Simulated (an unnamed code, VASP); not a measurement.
# C ((7,7) graphene nanotube) in two plane-wave programs

Aim: how closely do two programs agree when they are given the same cell, functional and k mesh? The cell is taken from a series of runs on this material, whose earlier steps may have relaxed, scaled, displaced or heated it; both programs get it as it stands.

Program: the unnamed code. Level of theory: plane waves, with VASP 6.6.1 beside it; r2SCAN with D4. Results are calculated unless marked as measured.

### Step 1. The starting structure

The cell holds 84 atoms: 84 C. Cell: a = 18.388 Å, b = 18.467 Å, c = 7.281 Å, α = 90.0°, β = 90.0°, γ = 90.0°. It derives from C (graphene). As first built, before any earlier steps moved the atoms or strained the cell (in the runner's words): graphene sheet (a = 2.46 A) rolled into an (7,7) tube of diameter 9.49 A, 3 periods; minimised with a classical potential (cell length normal to the plane free). Vacuum lies along a and b. The structure's axis is c.

### Step 2. VASP: single point, r2SCAN with D4

With cell and atoms fixed, the geometry can't cause a difference; cores, projectors, grids and the points listed under the comparison can.

Lines of VASP's logs that name or quote its potential files are left out.

The input, INCAR:

```
SYSTEM = C
PREC = Accurate
ENCUT = 580
EDIFF = 1E-06
NELM = 120
ISMEAR = 0
SIGMA = 0.025
LREAL = Auto
ALGO = Normal
METAGGA = R2SCAN
IVDW = 13
VDW_S6 = 1
VDW_S8 = 0.6018749
VDW_A1 = 0.51559235
VDW_A2 = 5.77342911
LASPH = .TRUE.
NBANDS = 232
LORBIT = 11
LWAVE = .FALSE.
LCHARG = .FALSE.
ISIF = 2
GGA_COMPAT = .FALSE.
EFERMI = MIDGAP
LMIXTAU = .TRUE.
KPAR = 2
```

The input, POSCAR:

```
C
1.0
   18.3878400000      0.0000000000      0.0000000000
    0.0000000000     18.4673400000      0.0000000000
    0.0000000000      0.0000000000      7.2814600000
C
84
Direct
    0.7525800000      0.5379400000      0.1734333333
    0.7441000000      0.5749300000      0.0067666667
    0.7110200000      0.6432800000      0.0067666667
    0.6872600000      0.6729500000      0.1734333333
    0.6276800000      0.7202500000      0.1734333333
    0.5933400000      0.7367100000      0.0067666667
    0.5190500000      0.7536000000      0.0067666667
    0.4809500000      0.7536000000      0.1734333333
    0.4066600000      0.7367100000      0.1734333333
    0.3723200000      0.7202500000      0.0067666667
    0.3127400000      0.6729500000      0.0067666667
    0.2889800000      0.6432800000      0.1734333333
    0.2559000000      0.5749300000      0.1734333333
    0.2474200000      0.5379400000      0.3401000000
    0.2474200000      0.4620600000      0.0067666667
    0.2559000000      0.4250700000      0.1734333333
    0.2889800000      0.3567200000      0.1734333333
    0.3127400000      0.3270500000      0.0067666667
    0.3723200000      0.2797500000      0.3401000000
    0.4066600000      0.2632900000      0.1734333333
    0.4809500000      0.2464000000      0.1734333333
    0.5190500000      0.2464000000      0.0067666667
    0.5933400000      0.2632900000      0.3401000000
    0.6276800000      0.2797500000      0.1734333333
    0.6872600000      0.3270500000      0.1734333333
    0.7110200000      0.3567200000      0.0067666667
    0.7441000000      0.4250700000      0.3401000000
    0.7525800000      0.4620600000      0.1734333333
    0.7525800000      0.5379400000      0.5067666667
    0.7441000000      0.5749300000      0.3401000000
    0.7110200000      0.6432800000      0.3401000000
    0.6872600000      0.6729500000      0.5067666667
    0.6276800000      0.7202500000      0.5067666667
    0.5933400000      0.7367100000      0.3401000000
    0.5190500000      0.7536000000      0.3401000000
    0.4809500000      0.7536000000      0.5067666667
    0.4066600000      0.7367100000      0.5067666667
    0.3723200000      0.7202500000      0.3401000000
    0.3127400000      0.6729500000      0.3401000000
    0.2889800000      0.6432800000      0.5067666667
    0.2559000000      0.5749300000      0.5067666667
    0.2474200000      0.5379400000      0.6734333333
    0.2474200000      0.4620600000      0.3401000000
    0.2559000000      0.4250700000      0.5067666667
    0.2889800000      0.3567200000      0.5067666667
    0.3127400000      0.3270500000      0.3401000000
    0.3723200000      0.2797500000      0.6734333333
    0.4066600000      0.2632900000      0.5067666667
    0.4809500000      0.2464000000      0.5067666667
    0.5190500000      0.2464000000      0.3401000000
    0.5933400000      0.2632900000      0.6734333333
    0.6276800000      0.2797500000      0.5067666667
    0.6872600000      0.3270500000      0.5067666667
    0.7110200000      0.3567200000      0.3401000000
    0.7441000000      0.4250700000      0.6734333333
    0.7525800000      0.4620600000      0.5067666667
    0.7525800000      0.5379400000      0.8401000000
    0.7441000000      0.5749300000      0.6734333333
    0.7110200000      0.6432800000      0.6734333333
    0.6872600000      0.6729500000      0.8401000000
    0.6276800000      0.7202500000      0.8401000000
    0.5933400000      0.7367100000      0.6734333333
    0.5190500000      0.7536000000      0.6734333333
    0.4809500000      0.7536000000      0.8401000000
    0.4066600000      0.7367100000      0.8401000000
    0.3723200000      0.7202500000      0.6734333333
    0.3127400000      0.6729500000      0.6734333333
    0.2889800000      0.6432800000      0.8401000000
    0.2559000000      0.5749300000      0.8401000000
    0.2474200000      0.5379400000      0.0067666667
    0.2474200000      0.4620600000      0.6734333333
    0.2559000000      0.4250700000      0.8401000000
    0.2889800000      0.3567200000      0.8401000000
    0.3127400000      0.3270500000      0.6734333333
    0.3723200000      0.2797500000      0.0067666667
    0.4066600000      0.2632900000      0.8401000000
    0.4809500000      0.2464000000      0.8401000000
    0.5190500000      0.2464000000      0.6734333333
    0.5933400000      0.2632900000      0.0067666667
    0.6276800000      0.2797500000      0.8401000000
    0.6872600000      0.3270500000      0.8401000000
    0.7110200000      0.3567200000      0.6734333333
    0.7441000000      0.4250700000      0.0067666667
    0.7525800000      0.4620600000      0.8401000000
```

The input, KPOINTS:

```
Automatic mesh
0
Gamma
1 1 2
0 0 0
```

The projector-augmented-wave data sets are C (PBE family, release 64).

Run with:

```sh
$ mpirun -np 8 vasp_std
```

The log of the run:

```text
[banner, memory and clock lines left out]
running    8 mpi-ranks, on    1 nodes
[...]
|                                                                             |
|           W    W    AA    RRRRR   N    N  II  N    N   GGGG   !!!           |
|           W    W   A  A   R    R  NN   N  II  NN   N  G    G  !!!           |
|           W    W  A    A  R    R  N N  N  II  N N  N  G       !!!           |
|           W WW W  AAAAAA  RRRRR   N  N N  II  N  N N  G  GGG   !            |
|           WW  WW  A    A  R   R   N   NN  II  N   NN  G    G                |
|           W    W  A    A  R    R  N    N  II  N    N   GGGG   !!!           |
|                                                                             |
|     For optimal performance we recommend to set                             |
|       NCORE = 2 up to number-of-cores-per-socket                            |
|     NCORE specifies how many cores store one orbital (NPAR=cpu/NCORE).      |
|     This setting can greatly improve the performance of VASP for DFT.       |
[...]
|               ----> ADVICE to this user running VASP <----                  |
|                                                                             |
|     You enforced a specific xc type in the INCAR file but a different       |
|     [... a line on the potential file left out ...]
|     I HOPE YOU KNOW WHAT YOU ARE DOING!                                     |
|                                                                             |

 LDA part: xc-table for (None), standard interpolation
 POSCAR, INCAR and KPOINTS ok, starting setup
[...]
entering main loop
       N       E                     dE             d eps       ncg     rms          rms(c)
DAV:   1     0.293442791725E+04    0.29344E+04   -0.14486E+05   968   0.126E+03
DAV:   2    -0.460860548335E+03   -0.33953E+04   -0.32240E+04  1360   0.300E+02
DAV:   3    -0.940215263466E+03   -0.47935E+03   -0.47633E+03  1128   0.114E+02
DAV:   4    -0.954714925959E+03   -0.14500E+02   -0.14439E+02  1184   0.238E+01
[...]
DAV:  51    -0.824106035623E+03   -0.54813E-05   -0.11263E-06   648   0.411E-03    0.775E-05
DAV:  52    -0.824106050105E+03   -0.14482E-04   -0.10153E-06   640   0.403E-03    0.187E-04
DAV:  53    -0.824106050400E+03   -0.29521E-06   -0.25773E-07   608   0.215E-03
   1 F= -.82736773E+03 E0= -.82736773E+03  d E =-.725177E-14
```

Parts of OUTCAR (step 2):

```text
  FREE ENERGIE OF THE ION-ELECTRON SYSTEM (eV)
  ---------------------------------------------------
  free  energy   TOTEN  =      -827.3677292441 eV

  energy  without entropy=     -827.3677292441  energy(sigma->0) =     -827.36772924
```

### Step 3. The unnamed code: single point, r2SCAN with D4

The unnamed code runs on its default PAW (the set named soft_2) files.

The same cell, functional, mesh and smearing now go to the unnamed code, which takes its cutoff from its data sets.

The input, input.yaml:

```yaml
crystal:
  lattice:
    - [18.38784, 0.0, 0.0]
    - [0.0, 18.46734, 0.0]
    - [0.0, 0.0, 7.28146]
  atoms:
    - { symbol: C, position: [0.75258, 0.53794, 0.17343] }
    - { symbol: C, position: [0.7441, 0.57493, 0.00677] }
    - { symbol: C, position: [0.71102, 0.64328, 0.00677] }
    - { symbol: C, position: [0.68726, 0.67295, 0.17343] }
    - { symbol: C, position: [0.62768, 0.72025, 0.17343] }
    - { symbol: C, position: [0.59334, 0.73671, 0.00677] }
    - { symbol: C, position: [0.51905, 0.7536, 0.00677] }
    - { symbol: C, position: [0.48095, 0.7536, 0.17343] }
    - { symbol: C, position: [0.40666, 0.73671, 0.17343] }
    - { symbol: C, position: [0.37232, 0.72025, 0.00677] }
    - { symbol: C, position: [0.31274, 0.67295, 0.00677] }
    - { symbol: C, position: [0.28898, 0.64328, 0.17343] }
    - { symbol: C, position: [0.2559, 0.57493, 0.17343] }
    - { symbol: C, position: [0.24742, 0.53794, 0.3401] }
    - { symbol: C, position: [0.24742, 0.46206, 0.00677] }
    - { symbol: C, position: [0.2559, 0.42507, 0.17343] }
    - { symbol: C, position: [0.28898, 0.35672, 0.17343] }
    - { symbol: C, position: [0.31274, 0.32705, 0.00677] }
    - { symbol: C, position: [0.37232, 0.27975, 0.3401] }
    - { symbol: C, position: [0.40666, 0.26329, 0.17343] }
    - { symbol: C, position: [0.48095, 0.2464, 0.17343] }
    - { symbol: C, position: [0.51905, 0.2464, 0.00677] }
    - { symbol: C, position: [0.59334, 0.26329, 0.3401] }
    - { symbol: C, position: [0.62768, 0.27975, 0.17343] }
    - { symbol: C, position: [0.68726, 0.32705, 0.17343] }
    - { symbol: C, position: [0.71102, 0.35672, 0.00677] }
    - { symbol: C, position: [0.7441, 0.42507, 0.3401] }
    - { symbol: C, position: [0.75258, 0.46206, 0.17343] }
    - { symbol: C, position: [0.75258, 0.53794, 0.50677] }
    - { symbol: C, position: [0.7441, 0.57493, 0.3401] }
    - { symbol: C, position: [0.71102, 0.64328, 0.3401] }
    - { symbol: C, position: [0.68726, 0.67295, 0.50677] }
    - { symbol: C, position: [0.62768, 0.72025, 0.50677] }
    - { symbol: C, position: [0.59334, 0.73671, 0.3401] }
    - { symbol: C, position: [0.51905, 0.7536, 0.3401] }
    - { symbol: C, position: [0.48095, 0.7536, 0.50677] }
    - { symbol: C, position: [0.40666, 0.73671, 0.50677] }
    - { symbol: C, position: [0.37232, 0.72025, 0.3401] }
    - { symbol: C, position: [0.31274, 0.67295, 0.3401] }
    - { symbol: C, position: [0.28898, 0.64328, 0.50677] }
    - { symbol: C, position: [0.2559, 0.57493, 0.50677] }
    - { symbol: C, position: [0.24742, 0.53794, 0.67343] }
    - { symbol: C, position: [0.24742, 0.46206, 0.3401] }
    - { symbol: C, position: [0.2559, 0.42507, 0.50677] }
    - { symbol: C, position: [0.28898, 0.35672, 0.50677] }
    - { symbol: C, position: [0.31274, 0.32705, 0.3401] }
    - { symbol: C, position: [0.37232, 0.27975, 0.67343] }
    - { symbol: C, position: [0.40666, 0.26329, 0.50677] }
    - { symbol: C, position: [0.48095, 0.2464, 0.50677] }
    - { symbol: C, position: [0.51905, 0.2464, 0.3401] }
    - { symbol: C, position: [0.59334, 0.26329, 0.67343] }
    - { symbol: C, position: [0.62768, 0.27975, 0.50677] }
    - { symbol: C, position: [0.68726, 0.32705, 0.50677] }
    - { symbol: C, position: [0.71102, 0.35672, 0.3401] }
    - { symbol: C, position: [0.7441, 0.42507, 0.67343] }
    - { symbol: C, position: [0.75258, 0.46206, 0.50677] }
    - { symbol: C, position: [0.75258, 0.53794, 0.8401] }
    - { symbol: C, position: [0.7441, 0.57493, 0.67343] }
    - { symbol: C, position: [0.71102, 0.64328, 0.67343] }
    - { symbol: C, position: [0.68726, 0.67295, 0.8401] }
    - { symbol: C, position: [0.62768, 0.72025, 0.8401] }
    - { symbol: C, position: [0.59334, 0.73671, 0.67343] }
    - { symbol: C, position: [0.51905, 0.7536, 0.67343] }
    - { symbol: C, position: [0.48095, 0.7536, 0.8401] }
    - { symbol: C, position: [0.40666, 0.73671, 0.8401] }
    - { symbol: C, position: [0.37232, 0.72025, 0.67343] }
    - { symbol: C, position: [0.31274, 0.67295, 0.67343] }
    - { symbol: C, position: [0.28898, 0.64328, 0.8401] }
    - { symbol: C, position: [0.2559, 0.57493, 0.8401] }
    - { symbol: C, position: [0.24742, 0.53794, 0.00677] }
    - { symbol: C, position: [0.24742, 0.46206, 0.67343] }
    - { symbol: C, position: [0.2559, 0.42507, 0.8401] }
    - { symbol: C, position: [0.28898, 0.35672, 0.8401] }
    - { symbol: C, position: [0.31274, 0.32705, 0.67343] }
    - { symbol: C, position: [0.37232, 0.27975, 0.00677] }
    - { symbol: C, position: [0.40666, 0.26329, 0.8401] }
    - { symbol: C, position: [0.48095, 0.2464, 0.8401] }
    - { symbol: C, position: [0.51905, 0.2464, 0.67343] }
    - { symbol: C, position: [0.59334, 0.26329, 0.00677] }
    - { symbol: C, position: [0.62768, 0.27975, 0.8401] }
    - { symbol: C, position: [0.68726, 0.32705, 0.8401] }
    - { symbol: C, position: [0.71102, 0.35672, 0.67343] }
    - { symbol: C, position: [0.7441, 0.42507, 0.00677] }
    - { symbol: C, position: [0.75258, 0.46206, 0.8401] }
kpoints:
  mp_grid: { grid: [1, 1, 2] }
hamiltonian:
  xc: r2scan
  dispersion: d4
scf:
  occupations: { method: gaussian, width: 0.025 }
output:
  forces: true
  populations: intrinsic
  dos:
    method: { smearing: { sigma: 0.15 } }
    de: 0.1
    projected: { site_lists: { C: [C] } }
  eigenvalues: true
  write_density: true
  write_potential: true
  volumetric_format: npy
```

Run with:

```sh
$ dft run input.yaml --threads 8 --pin off --max-ram 15872MiB --backend cpu --events-out ev --progress --plain --runs-dir out
```

The log of the run:

```text
Warning: the atoms were moved onto the symmetric positions of the space group found under crystal.symmetry.tolerance 1.0e-5 (fractional; no operation is sought that the atoms, as they stand in a round, miss by more than twice it, and no atom is moved by as much as it), and the run uses the moved positions. Before a round's move an operation carried an atom to 4.85e-5 Å from where it should land, the largest such dist [...]
Engine: dft, aarch64-unknown-linux-gnu
Pseudopotentials: kind: paw
[...]
atom  51  C     -0.26990912    -0.30159279    -0.00000000
  atom  52  C      0.40242910     0.02530891    -0.00000000
  atom  53  C     -0.11522281    -0.38641470    -0.00000000
  atom  54  C      0.35451807     0.19541479     0.00000000
  atom  55  C      0.06322191    -0.40191229     0.00000000
  atom  56  C      0.23435874     0.33954270     0.00000000
  atom  57  C      0.23435874    -0.33954270    -0.00000000
  atom  58  C      0.06322191     0.40191229     0.00000000
  atom  59  C      0.35451807    -0.19541479    -0.00000000
  atom  60  C     -0.11522281     0.38641470     0.00000000
  atom  61  C      0.40242910    -0.02530891     0.00000000
  atom  62  C     -0.26990912     0.30159279     0.00000000
  atom  63  C      0.38337198     0.15217562    -0.00000000
  atom  64  C     -0.38337198     0.15217562     0.00000000
  atom  65  C      0.26990912     0.30159279    -0.00000000
  atom  66  C     -0.40242910    -0.02530891     0.00000000
  atom  67  C      0.11522281     0.38641470    -0.00000000
  atom  68  C     -0.35451807    -0.19541479    -0.00000000
  atom  69  C     -0.06322191     0.40191229     0.00000000
  atom  70  C     -0.23435874    -0.33954270    -0.00000000
  atom  71  C     -0.23435874     0.33954270     0.00000000
  atom  72  C     -0.06322191    -0.40191229    -0.00000000
  atom  73  C     -0.35451807     0.19541479     0.00000000
  atom  74  C      0.11522281    -0.38641470     0.00000000
  atom  75  C     -0.40242910     0.02530891     0.00000000
  atom  76  C      0.26990912    -0.30159279     0.00000000
  atom  77  C     -0.38337198    -0.15217562     0.00000000
  atom  78  C      0.38337198    -0.15217562    -0.00000000
  atom  79  C     -0.26990912    -0.30159279    -0.00000000
  atom  80  C      0.40242910     0.02530891     0.00000000
  atom  81  C     -0.11522281    -0.38641470     0.00000000
  atom  82  C      0.35451807     0.19541479     0.00000000
  atom  83  C      0.06322191    -0.40191229     0.00000000
  atom  84  C      0.23435874     0.33954270    -0.00000000
  max |Σ_I F_I| component: 1.11e-16 eV/Å
--- Band table (eV) ---
  k-point 0: bands = ["-22.1579", "-22.0183", "-22.0182", "-21.6025", "-21.6022", "-20.9186", "-20.9181", "-20.0391", "-20.0391", "-19.9801", "-19.9800", "-19.9033", "-19.9033", "-19.9032", "-19.9032", "-19.4994", "-19.4994", "-19.4990", "-19.4990", "-18.8380", "-18.8380", "-18.8375", "-18.8375", "-18.8085", "-18.8078", "-17.9386", "-17.9386", "-17.9385", "-17.9385", "-17.4456", "-17.4454", "-16.8371", "-16.8371", "- [...]
  k-point 1: bands = ["-21.6234", "-21.6234", "-21.4848", "-21.4848", "-21.4846", "-21.4846", "-21.0716", "-21.0716", "-21.0713", "-21.0713", "-20.3928", "-20.3928", "-20.3923", "-20.3923", "-19.4624", "-19.4624", "-19.4624", "-19.4624", "-18.3039", "-18.3039", "-18.3031", "-18.3031", "-17.4913", "-17.4913", "-17.3659", "-17.3659", "-17.3658", "-17.3658", "-17.0044", "-17.0044", "-17.0041", "-17.0041", "-16.9618", "- [...]
--- intrinsic populations: 84 sites ---
  site symbol       q [e]
     0      C      4.0000
     1      C      4.0000
     2      C      4.0000
     3      C      4.0000
     4      C      4.0000
     5      C      4.0000
     6      C      4.0000
     7      C      4.0000
     8      C      4.0000
     9      C      4.0000
    10      C      4.0000
    11      C      4.0000
    12      C      4.0000
    13      C      4.0000
    14      C      4.0000
    15      C      4.0000
    16      C      4.0000
    17      C      4.0000
    18      C      4.0000
    19      C      4.0000
    20      C      4.0000
    21      C      4.0000
    22      C      4.0000
    23      C      4.0000
[...]
76      C      4.0000
    77      C      4.0000
    78      C      4.0000
    79      C      4.0000
    80      C      4.0000
    81      C      4.0000
    82      C      4.0000
    83      C      4.0000
  spilling = 0.000000 (of n_electrons = 336.000000)
```

The job ended after 64 s (8 threads of Arm Neoverse V1, shared host; peak memory 10 GiB).

### Step 4. Comparison

Known differences besides the potentials themselves: VASP keeps PBE cores, the unnamed code makes them for the functional; the unnamed code takes its cutoff from its data sets, VASP runs at 580 eV. Total energies have different zeros and are not compared.

The two programs side by side:

```tsv
quantity	unnamed code	VASP	difference
gap on the k mesh (eV)	0.269	0.269	0.000
```

Forces on 10 of the 84 atoms, those with the largest forces and the largest differences (eV/Å; atoms numbered as in POSCAR):

```tsv
atom	unnamed code x, y, z	VASP x, y, z
C1	0.234, -0.340, 0.000	0.249, -0.336, 0.000
C2	0.063, 0.402, 0.000	0.079, 0.406, 0.000
C13	-0.063, 0.402, 0.000	-0.079, 0.406, 0.000
C14	-0.234, -0.340, 0.000	-0.249, -0.336, 0.000
C15	-0.234, 0.340, 0.000	-0.249, 0.336, 0.000
C16	-0.063, -0.402, 0.000	-0.079, -0.406, 0.000
C28	0.234, 0.340, 0.000	0.249, 0.336, 0.000
C29	0.234, -0.340, 0.000	0.249, -0.336, 0.000
C42	-0.234, -0.340, 0.000	-0.249, -0.336, 0.000
C57	0.234, -0.340, 0.000	0.249, -0.336, 0.000
```

The forces differ by 8.7 meV/Å r.m.s., which is 3.6 % of the r.m.s. force of 0.238 eV/Å (both taken over all components). A gap on the mesh is an upper bound, since the band edges may lie between its points. Where the cell holds vacuum, a pressure given here is an average over it and none of the material.

### Step 5. Summary of results

```
r.m.s. force difference (single point, r2SCAN with D4) : 3.6 % of the r.m.s. force
```

**Reading.** The r.m.s. force difference is 3.6 % of the r.m.s. force (single point, r2SCAN with D4), beyond the 3 % picked in this series as the mark of a large difference. How closely two codes agree says nothing of how well the functional describes the real material.

[Lines on the potential files, build, host, timing and source positions are cut from VASP's logs without a mark.]

[Logs are printed without paths, hosts, clocks, repeated set-up lines and the standing remarks that a program may print on its own settings, such as how far it seeks lower states.]

[Hosts, paths, dates, database ids (printed as entryN), source tags and the programs' standing remarks are cut or masked in the printed files.]

[VASP runs that did not converge can be left out without a line of their own.]
